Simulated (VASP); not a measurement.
# InGa3As4 (Amm2) in VASP: notebook

One crystal, InGa3As4, is run at these levels: PBEsol; tasks: relaxation of cell and atoms.

Everything below comes from runs of VASP 6.6.1. Logs are shortened: lines on timing, memory, paths and dates and some standing lists are left out, and cuts for length are marked.

## Step 1: The structure

The structure is orthorhombic, space group Amm2 (No. 38). The conventional cell has a = 4.065 Å, b = 8.131 Å, c = 11.499 Å, α = 90.00°, β = 90.00°, γ = 90.00°. In (site symmetry mm2) has 4 As at 2.49 Å as nearest neighbours. Ga (site symmetry m) has 4 As at 2.49 Å as nearest neighbours. Ga (site symmetry mm2) has 4 As at 2.49 Å as nearest neighbours. As (site symmetry m) has 3 Ga at 2.49 Å and 1 In at 2.49 Å as nearest neighbours. As (site symmetry mm2) has 4 Ga at 2.49 Å as nearest neighbours. Around As (site symmetry mm2) lie 2 In at 2.49 Å and 2 Ga at 2.49 Å.

The cell was built by a generator and needn't be a form met in nature.

## Step 2: Relaxation of cell and atoms, PBEsol

Input file INCAR:

```
ALGO = Normal ; EDIFF = 1E-6
EDIFFG = -0.01 ; ENCUT = 600
GGA = PS ; IBRION = 2
ISIF = 3 ; ISMEAR = 0
KPAR = 4 ; LASPH = T
LCHARG = F ; LREAL = F
LWAVE = F ; NELM = 80
NSW = 90 ; PREC = Accurate
SIGMA = 0.03
```

Input file KPOINTS:

```
k-points
0
Gamma
  6 6 6
```

Input file POSCAR:

```
InGa3As4
1.0
   -5.7492750000      5.7492750000      0.0000000000
   -5.7492750000      0.0000000000      5.7492750000
    0.0000000000      5.7492750000      5.7492750000
In Ga As
2 6 8
Direct
    0.0000000000      0.0000000000      0.0000000000
    0.5000000000      0.0000000000      0.0000000000
    0.0000000000      0.5000000000      0.0000000000
    0.0000000000      0.0000000000      0.5000000000
    0.5000000000      0.5000000000      0.0000000000
    0.5000000000      0.0000000000      0.5000000000
    0.0000000000      0.5000000000      0.5000000000
    0.5000000000      0.5000000000      0.5000000000
    0.8750000000      0.8750000000      0.3750000000
    0.3750000000      0.8750000000      0.3750000000
    0.8750000000      0.3750000000      0.3750000000
    0.8750000000      0.8750000000      0.8750000000
    0.3750000000      0.3750000000      0.3750000000
    0.3750000000      0.8750000000      0.8750000000
    0.8750000000      0.3750000000      0.8750000000
    0.3750000000      0.3750000000      0.8750000000
```

Potentials or basis: VASP PAW PBE potentials, release 64 (In_d, Ga_d, As).

The run is started by

```bash
cat potpaw_PBE.64/In_d/POTCAR potpaw_PBE.64/Ga_d/POTCAR potpaw_PBE.64/As/POTCAR > POTCAR
mpirun -np 4 vasp_std > vasp.out
```

OUTCAR:

```text
EDIFF = 1E-6
   EDIFFG = -0.01
   ENCUT = 600
   GGA = PS
   IBRION = 2
   ISIF = 3
   ISMEAR = 0
   LASPH = T
   LREAL = F
   NELM = 80
   NSW = 90
   PREC = Accurate

 ion  position               nearest neighbor table
   1  0.000  0.000  0.000-   9 2.49  14 2.49  15 2.49  12 2.49
   2  0.500  0.000  0.000-  10 2.49  12 2.49  16 2.49  14 2.49
   3  0.000  0.500  0.000-  11 2.49  12 2.49  16 2.49  15 2.49
   4  0.000  0.000  0.500-  10 2.49  11 2.49  12 2.49   9 2.49
   5  0.500  0.500  0.000-  13 2.49  14 2.49  15 2.49  16 2.49
   6  0.500  0.000  0.500-   9 2.49  13 2.49  14 2.49  10 2.49
[... 8 lines left out ...]
  15  0.875  0.375  0.875-   1 2.49   5 2.49   7 2.49   3 2.49
  16  0.375  0.375  0.875-   2 2.49   3 2.49   8 2.49   5 2.49

  LATTYP: Found a face centered cubic cell.
 ALAT       =    11.4985500000

  Lattice vectors:

 A1 = (  -5.7492750000,   5.7492750000,   0.0000000000)
 A2 = (  -5.7492750000,   0.0000000000,   5.7492750000)
 A3 = (   0.0000000000,   5.7492750000,   5.7492750000)

Analysis of symmetry for initial positions (statically):
=====================================================================
 Subroutine PRICEL returns following result:

  LATTYP: Found a base centered orthorhombic cell.
 ALAT       =     8.1307026788
 B/A-ratio  =     1.4142135624
 C/A-ratio  =     0.5000000000

  Lattice vectors:

 A1 = (  -2.8746375000,  -2.8746375000,  -5.7492750000)
 A2 = (  -2.8746375000,  -2.8746375000,   5.7492750000)
 A3 = (  -2.8746375000,   2.8746375000,   0.0000000000)

   2 primitive cells build up your supercell.

 Routine SETGRP: Setting up the symmetry group for a
 face centered cubic supercell.

 Subroutine GETGRP returns: Found  4 space group operations
 (whereof  4 operations were pure point group operations)
 out of a pool of 48 trial point group operations.

The static configuration has the point symmetry C_2v.

Analysis of symmetry for dynamics (positions and initial velocities):
=====================================================================
 Subroutine PRICEL returns following result:

  LATTYP: Found a base centered orthorhombic cell.
 ALAT       =     8.1307026788
 B/A-ratio  =     1.4142135624
 C/A-ratio  =     0.5000000000

  Lattice vectors:

 A1 = (  -2.8746375000,  -2.8746375000,  -5.7492750000)
 A2 = (  -2.8746375000,  -2.8746375000,   5.7492750000)
 A3 = (  -2.8746375000,   2.8746375000,   0.0000000000)

   2 primitive cells build up your supercell.

 Routine SETGRP: Setting up the symmetry group for a
[... 128 lines left out ...]
   PSTRESS=    0.0 pullay stress
   NELECT =     144.0000    total number of electrons
   NUPDOWN=      -1.0000    fix difference up-down
   EMIN   =  10.00;   EMAX   =-10.00  energy-range for DOS
   EFERMI =   0.00;   METHOD = LEGACY
   ISMEAR =     0;   SIGMA  =   0.03  broadening in eV -4-tet -1-fermi 0-gaus
   EFERMI_NEDOS =   21; number of points for ismear=-14 and -15
   IALGO  =     38    algorithm
   IMIX   =      4    mixing-type and parameters
     AMIX     =   0.40;   BMIX     =  1.00
     AMIX_MAG =   1.60;   BMIX_MAG =  1.00
  volume/ion in A,a.u.               =      23.75       160.30
  Fermi-wavevector in a.u.,A,eV,Ry     =   1.184602  2.238574 19.092820  1.403283
  Thomas-Fermi vector in A             =   2.320813
   LORBIT       =      0    0 simple, 1 ext, 2 COOP (PROOUT), +10 PAW based schemes
   GGA     = PS    functional components
   LHFCALC =     F    Hartree Fock is set to
   AEXX    =    0.0000 exact exchange contribution
   IVDW    =     0    specifies the selected vdW correction
   LEPSILON=     F    determine dielectric tensor
   LRPA    =     F    only Hartree local field effects (RPA)
 conjugate gradient relaxation of ions
 non-spin polarized calculation
 Gauss-broadening in eV      SIGMA  =   0.03
  energy-cutoff  :      600.00
  volume of cell :      380.07
 maximum number of plane-waves:     12716
 NGX is ok and might be reduce to    70
   NGX = 33   NGY = 33   NGZ = 33

--------------------------------------- Ionic step        1  -------------------------------------------

 number of electron     143.9999975 magnetization

 Free energy of the ion-electron system (eV)
  ---------------------------------------------------
  ext. energy  EPLUGINS =         0.00000000
  ---------------------------------------------------
  free energy    TOTEN  =       -70.73830402 eV

  energy without entropy =      -70.73829689  energy(sigma->0) =      -70.73830045

------------------------ aborting loop because EDIFF is reached ----------------------------------------

  FORCE on cell =-STRESS in cart. coord.  units (eV):
  Direction    XX          YY          ZZ          XY          YZ          ZX
  --------------------------------------------------------------------------------------
  -------------------------------------------------------------------------------------
  Total        3.4874260      3.4874260      3.4082573     -0.0436699      0.0000000      0.0000000
  in kB       14.7009818     14.7009818     14.3672523     -0.1840870      0.0000000      0.0000000
  external PRESSURE =      14.5897386 kB  Pullay stress =       0.0000000 kB
[... 387 lines left out ...]
--------------------------------------- Ionic step        9  -------------------------------------------

 number of electron     143.9999979 magnetization

 Free energy of the ion-electron system (eV)
  ---------------------------------------------------
  ext. energy  EPLUGINS =         0.00000000
  ---------------------------------------------------
  free energy    TOTEN  =       -71.19690646 eV

  energy without entropy =      -71.19684542  energy(sigma->0) =      -71.19687594

 E-fermi :   3.9395     XC(G=0):  -9.5978

 val. band max:        3.9099676799   @ k =   0.0000   0.0000   0.0000
 cond. band min:       3.9688481548   @ k =   0.0000   0.0000   0.0000
 fundamental gap:      0.0588804748
 Fermi energy:         3.9395250443

 k-point     1 :       0.0000    0.0000    0.0000
  band No.  band energies     occupation
      1     -10.9847      2.00000
      2     -10.9846      2.00000
      3     -10.9840      2.00000
      4     -10.9605      2.00000
      5     -10.9542      2.00000
      6     -10.9520      2.00000
[... 2077 lines left out ...]
     83       6.9621      0.00000
     84       7.5651      0.00000

 [... further k-points ...]

 [bands above 84 left out]

------------------------ aborting loop because EDIFF is reached ----------------------------------------

  FORCE on cell =-STRESS in cart. coord.  units (eV):
  Direction    XX          YY          ZZ          XY          YZ          ZX
  --------------------------------------------------------------------------------------
  -------------------------------------------------------------------------------------
  Total       -0.0298248     -0.0298248      0.0038283      0.0601519      0.0000000      0.0000000
  in kB       -0.1240668     -0.1240668      0.0159253      0.2502231      0.0000000      0.0000000
  external PRESSURE =      -0.0774027 kB  Pullay stress =       0.0000000 kB
[... 31 lines left out ...]
  FREE ENERGIE OF THE ION-ELECTRON SYSTEM (eV)
  ---------------------------------------------------
  free  energy   TOTEN  =       -71.1969064624 eV

  energy  without entropy=      -71.1968454154  energy(sigma->0) =      -71.19687594

 reached required accuracy - stopping structural energy minimisation
```

OSZICAR:

```text
N       E                     dE             d eps       ncg     rms          rms(c)
DAV:   1     0.164451801029E+04    0.16445E+04   -0.66271E+04  8688   0.246E+03
DAV:   2     0.313989140646E+03   -0.13305E+04   -0.12815E+04  7944   0.722E+02
[... 80 lines left out ...]
       N       E                     dE             d eps       ncg     rms          rms(c)
DAV:   1    -0.711968460786E+02   -0.92310E-04   -0.43733E-02  9432   0.726E-01    0.853E-02
DAV:   2    -0.711969467393E+02   -0.10066E-03   -0.19856E-03 10846   0.245E-01    0.421E-02
DAV:   3    -0.711969137504E+02    0.32989E-04   -0.97654E-05 13336   0.544E-02    0.215E-02
DAV:   4    -0.711969060600E+02    0.76904E-05   -0.22094E-05 10252   0.225E-02    0.517E-03
DAV:   5    -0.711969064624E+02   -0.40240E-06   -0.52245E-06  8152   0.177E-02
   9 F= -.71196906E+02 E0= -.71196876E+02  d E =-.152997E-03
```

Wall time 85 min (4 MPI ranks of Intel Xeon Platinum 8259CL at 2.50GHz (Skylake/Cascade Lake), shared host); peak memory 1.8 GiB.

Results:

| Quantity | Value |
| --- | --- |
| Free energy | -71.1969 eV |
| Relaxed volume | 24.07 Å³/atom |
| Relaxed cell | a = 8.156 Å, b = 8.169 Å, c = 8.169 Å, α = 59.98°, β = 60.05°, γ = 60.05° |
| Space group after relaxing (to 0.05 Å) | Amm2 (No. 38) |
| Energy gained by relaxing | 28.7 meV/atom |
| Ionic steps | 9 |
| Pressure after relaxing | 0.0 GPa |
| Largest force after relaxing | 0.007 eV/Å |
| Band gap on the k mesh | 0.06 eV |

Forces on the atoms (eV/Å):
```
In   0.000  0.000 -0.007
In   0.000  0.000 -0.007
Ga   0.001  0.001  0.002
Ga  -0.001 -0.001  0.002
Ga   0.001  0.001  0.002
Ga  -0.001 -0.001  0.002
Ga   0.000  0.000 -0.003
Ga   0.000  0.000 -0.003
As   0.001  0.001 -0.002
As   0.001  0.001 -0.002
As   0.000  0.000  0.003
As   0.000  0.000  0.007
As   0.000  0.000  0.003
As   0.000  0.000  0.007
As  -0.001 -0.001 -0.002
As  -0.001 -0.001 -0.002
```

Step by step:
```csv
step,energy change (eV),largest force (eV/Å),pressure (GPa),volume (Å³)
1,0.0000,1.6005,1.46,380.07
2,-0.3964,0.4826,-1.00,392.10
3,-0.4027,0.3342,-1.29,393.86
4,-0.4557,0.0892,0.17,384.22
5,-0.4561,0.0849,0.06,384.99
6,-0.4581,0.0386,0.01,385.11
7,-0.4584,0.0220,-0.01,385.18
8,-0.4584,0.0221,0.00,385.19
9,-0.4586,0.0067,-0.01,385.15
```

Final structure:
```
CELL_PARAMETERS angstrom
-5.76708 5.76708 0.00000
-5.77099 -0.00391 5.78231
0.00391 5.77099 5.78231
ATOMIC_POSITIONS crystal
In 0.99923 0.00077 0.00077
In 0.49923 0.00077 0.00077
Ga 0.00010 0.49971 0.00009
Ga 0.00010 0.00009 0.49971
Ga 0.50010 0.49971 0.00009
Ga 0.50010 0.00009 0.49971
Ga 0.99989 0.50011 0.50011
Ga 0.49989 0.50011 0.50011
As 0.87020 0.87022 0.38938
As 0.37020 0.87022 0.38938
As 0.87504 0.37496 0.37496
As 0.88523 0.86477 0.86477
As 0.37504 0.37496 0.37496
As 0.38523 0.86477 0.86477
As 0.87020 0.38938 0.87022
As 0.37020 0.38938 0.87022
```

Caveat: the PAW data sets were made with another functional, which shifts forces and pressure a little; spin-orbit coupling is left out, which moves the levels of the heavy elements.

## Step 3: Relaxation of cell and atoms, PBEsol

This run uses another cell than the first one, of 24.07 Å³/atom, 1.013 times its volume.

Edit INCAR of step 2 so:

```diff
@@ -1,3 +1,3 @@
-ALGO = Normal ; EDIFF = 1E-6
-EDIFFG = -0.01 ; ENCUT = 600
+ALGO = Normal ; EDIFF = 1E-7
+EDIFFG = -0.005 ; ENCUT = 600
 GGA = PS ; IBRION = 2
```

KPOINTS is that of step 2.

Input file POSCAR:

```
InGa3As4                                
1.0
   -5.7670843163      5.7670843163     -0.0000000000
   -5.7709941308     -0.0039098145      5.7823108744
    0.0039098145      5.7709941308      5.7823108744
  In              Ga              As            
     2     6     8
Direct
     0.9992317806287602    0.0007682193712397    0.0007682193712397
     0.4992317806287603    0.0007682193712397    0.0007682193712397
     0.0000992660873926    0.4997135754858074    0.0000878923394076
     0.0000992660873926    0.0000878923394076    0.4997135754858074
     0.5000992660873923    0.4997135754858074    0.0000878923394076
     0.5000992660873923    0.0000878923394076    0.4997135754858074
     0.9998897018271065    0.5001102981728935    0.5001102981728935
     0.4998897018271064    0.5001102981728935    0.5001102981728935
     0.8702006436571572    0.8702218339788678    0.3893768787068178
     0.3702006436571573    0.8702218339788678    0.3893768787068178
     0.8750439846055740    0.3749560153944258    0.3749560153944258
     0.8852347134494598    0.8647652865505402    0.8647652865505402
     0.3750439846055742    0.3749560153944258    0.3749560153944258
     0.3852347134494597    0.8647652865505402    0.8647652865505402
     0.8702006436571572    0.3893768787068178    0.8702218339788678
     0.3702006436571573    0.3893768787068178    0.8702218339788678
```

Potentials or basis: VASP PAW PBE potentials, release 64 (In_d, Ga_d, As).

The run is started by

```bash
cat potpaw_PBE.64/In_d/POTCAR potpaw_PBE.64/Ga_d/POTCAR potpaw_PBE.64/As/POTCAR > POTCAR
mpirun -np 4 vasp_std > vasp.out
```

Run time: 27 min. Hardware: 4 MPI ranks of Intel Xeon Platinum 8259CL at 2.50GHz (Skylake/Cascade Lake), shared host; peak memory 1.8 GiB.

It converged, with:

* Free energy: -71.1976 eV
* Energy gained by relaxing: 0.0 meV/atom
* Ionic steps: 2
* Pressure after relaxing: 0.0 GPa
* Largest force after relaxing: 0.004 eV/Å
* Band gap on the k mesh: 0.06 eV

Forces in eV/Å, atoms in the order of the input:
```
In   0.000  0.000  0.002
In   0.000  0.000  0.002
Ga   0.000  0.000  0.003
Ga   0.000  0.000  0.003
Ga   0.000  0.000  0.003
Ga   0.000  0.000  0.003
Ga   0.000  0.000  0.002
Ga   0.000  0.000  0.002
As   0.000  0.000 -0.004
As   0.000  0.000 -0.004
As   0.000  0.000  0.000
As   0.000  0.000 -0.002
As   0.000  0.000  0.000
As   0.000  0.000 -0.002
As   0.000  0.000 -0.004
As   0.000  0.000 -0.004
```

Final structure:
```yaml
crystal:
  lattice:
    - [-5.76583, 5.76583, 0.00000]
    - [-5.77076, -0.00493, 5.78267]
    - [0.00493, 5.77076, 5.78267]
  atoms:
    - { symbol: In, position: [0.99926, 0.00074, 0.00074] }
    - { symbol: In, position: [0.49926, 0.00074, 0.00074] }
    - { symbol: Ga, position: [0.00009, 0.49971, 0.00011] }
    - { symbol: Ga, position: [0.00009, 0.00011, 0.49971] }
    - { symbol: Ga, position: [0.50009, 0.49971, 0.00011] }
    - { symbol: Ga, position: [0.50009, 0.00011, 0.49971] }
    - { symbol: Ga, position: [0.99990, 0.50010, 0.50010] }
    - { symbol: Ga, position: [0.49990, 0.50010, 0.50010] }
    - { symbol: As, position: [0.87021, 0.87021, 0.38938] }
    - { symbol: As, position: [0.37021, 0.87021, 0.38938] }
    - { symbol: As, position: [0.87503, 0.37497, 0.37497] }
    - { symbol: As, position: [0.88521, 0.86479, 0.86479] }
    - { symbol: As, position: [0.37503, 0.37497, 0.37497] }
    - { symbol: As, position: [0.38521, 0.86479, 0.86479] }
    - { symbol: As, position: [0.87021, 0.38938, 0.87021] }
    - { symbol: As, position: [0.37021, 0.38938, 0.87021] }
```

Levels at points of the mesh, in eV from the valence-band top:
```csv
k point,band 69,band 70,band 71,band 72,band 73,band 74,band 75,band 76
"(0.00, 0.00, 0.00)",-0.93,-0.07,-0.04,0.00,0.06,0.66,0.75,0.91
"(0.50, 0.00, 0.00)",-0.64,-0.64,-0.63,-0.63,1.17,1.17,2.01,2.01
"(0.00, 0.50, 0.00)",-0.83,-0.82,-0.53,-0.42,0.95,1.45,1.86,1.89
"(0.50, 0.50, 0.00)",-1.21,-1.21,-1.05,-1.05,1.86,1.86,2.49,2.49
"(0.00, 0.50, 0.50)",-1.35,-1.34,-1.03,-0.86,1.82,1.93,2.29,2.31
```

Caveat: the PAW data sets were made with another functional, which shifts forces and pressure a little; spin-orbit coupling is left out, which moves the levels of the heavy elements. A hybrid or GW would open this gap; PBEsol tends to underestimate it.
